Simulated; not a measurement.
An input:

```yaml
crystal:
  lattice:
    - [2.5327074259, 0.0, 0.0]
    - [-1.266353713, 2.1933889712, 0.0]
    - [0.0, 0.0, 4.1636506424]
  atoms:
    - { symbol: Ni, position: [0.3333333333, 0.6666666667, 0.25] }
    - { symbol: Ni, position: [0.6666666667, 0.3333333333, 0.75] }
hamiltonian:
  xc: revpbe
  pseudopotentials:
    kind: paw
    paw:
      Ni: "pseudopotentials/Ni.paw"
basis:
  ecutwfc: 420
  fft_grid_basis: typed
kpoints:
  mp_grid: { grid: [16, 16, 9], shift: [0, 0, 0] }
magnetization:
  spin_polarized: false
scf:
  occupations: { method: fermi_dirac, width: 0.1 }
  lower_state_search: "off"
output:
  stress: true
```

and its output:

```
Engine: dft, aarch64-unknown-linux-gnu
Pseudopotentials: kind: paw
Pseudopotential: Ni, paw, valence charge 18, recommended cutoff 420 eV (normal) 
Functional definition: revPBE
  parameter kappa = 1.245
  parameter beta = 0.06672455060314922
  exchange = pbe_x(kappa = kappa, mu = beta*pi^2/3)
  correlation = pbe_c(beta = beta)
Crystal: 2 atoms, lattice volume = 23.130 Å³
Basis set: ecut = 420 eV, 451 PW (Γ)
Bands: 22, of which v1, the nominal top of the filled ones, is band 18 counted from 1 (17 counted from 0)
Symmetry: 24 space group operations
Space group: P63/mmc (ITA 194), of the structure as read, at distance tolerance 2.8e-5 Å
k-points: 150 of 2304
Non-local potential: Ni, projectors of the file, l = 0: 3, l = 1: 2, l = 2: 3, l = 3: 1
PAW form: soft (Blöchl's): semilocal exchange-correlation on the pseudo side does not see the compensation charge
PAW frozen core: Ni, regenerated for the run's functional, and the local potential with it (the file was generated under x = pbe(κ = 0.804, μ = 0.2195149727645171), c = pbe(β = 0.06672455060314922))
PAW one-centre angular grid: Ni, 590 points (default); XC on 64 Gauss nodes
Initial density: superposition of atomic densities (neutral atoms: chi_scale 0, normalization atom), corrected by the library's trained network
Initial wavefunctions: pseudopotential atomic-orbital guess
Functional: x = revpbe(κ = 1.245, μ = 0.2195149727645171), c = pbe(β = 0.06672455060314922)
SCF iter   1: F=—  HF=-11686.505195 eV  |F-HF|=—  |Δ(HF+E_count)|=         —  Δρ=6.76e-3  dr2=3.75e-3  ethr=1.77e-3  ⟨swp⟩=4.5  Hψ=12033  notcnv=0
SCF iter   2: F=—  HF=-11686.504927 eV  |F-HF|=—  |Δ(HF+E_count)|=   2.68e-4  Δρ=2.05e-3  dr2=3.46e-4  ethr=1.04e-5  ⟨swp⟩=2.2  Hψ=7156  notcnv=0
SCF iter   3: F=—  HF=-11686.505075 eV  |F-HF|=—  |Δ(HF+E_count)|=   1.48e-4  Δρ=5.39e-4  dr2=1.74e-5  ethr=9.62e-7  ⟨swp⟩=2.5  Hψ=5004  notcnv=0
SCF iter   4: F=—  HF=-11686.505106 eV  |F-HF|=—  |Δ(HF+E_count)|=   3.14e-5  Δρ=2.00e-4  dr2=2.01e-6  ethr=4.82e-8  ⟨swp⟩=2.2  Hψ=4673  notcnv=0
iter 5 did not close the SCF: its close was put off for the readings that it lacked (scf_convergence_deferred on its scf_iter line)
SCF iter   5: F=-11686.505107 eV  HF=-11686.505107 eV  |F-HF|=1.76e-8  |Δ(HF+E_count)|=   3.42e-7  Δρ=2.35e-5  dr2=5.32e-8  ethr=5.58e-9  ⟨swp⟩=2.5  Hψ=5793  notcnv=0
SCF iter   6: F=-11686.505107 eV  HF=-11686.505107 eV  |F-HF|=2.28e-9  |Δ(HF+E_count)|=   3.74e-8  Δρ=4.14e-6  dr2=1.53e-9  ethr=1.48e-10  ⟨swp⟩=3.0  Hψ=12498  notcnv=0
SCF 1 converged in 6 iterations: F = -11686.505107 eV  dr2 = 1.53e-9
SCF converged after 6 iterations
Free energy (F): -11686.505107 eV
Harris-Foulkes:  -11686.505107 eV  (|F-HF|=2.28e-9)
Internal energy: -11686.306356 eV  (E = F + TS)
E sigma→0 (E₀):  -11686.405731 eV
Entropy (-TS):   -0.198751 eV (-99.376 meV/atom)
Fermi energy:    16.776198 eV
--- Per-component energies (eV) ---
  E_band       = -607.877507
  E_kinetic    = 562.135947
  E_local      = -7079.396000  (includes V_loc(G=0)·N_el)
  E_nonlocal   = 1273.513006
  E_hartree    = 2953.265760
  E_xc         = -168.303635
  E_vxc        = -216.744061  (∫ρ·V_xc dr)
  E_paw        = -3268.970525  (= ΣΔE_a)
  E_vpaw       = -1053.914834  (= ΣTr[D̂ρ^β])
  E_aug_tail   = 0.000963  (compensation charges beyond the density's cutoff)
  E_ewald      = -5958.488908
  E_core_change = -0.062964  (= ΣΔE_core)
  E_smearing   = -0.198751  (= −TS)
  E_closure    = -0.000000  (closes the sum)
  Σ components = -11686.505107   (vs F -11686.505107, Δ=0.00e0)
--- Stress (GPa, compression-positive) ---
       -6.547835      -0.000000       0.000000
       -0.000000      -6.547835       0.000000
        0.000000       0.000000      -6.603301
  P = ⅓ Tr σ = -6.5663 GPa (-65.663 kbar)
```

Timing: the revPBE equation of state behind this (2 atoms in its input) took 2.1 s (wall time) on 2 threads (processor not recorded). The program was a development build.
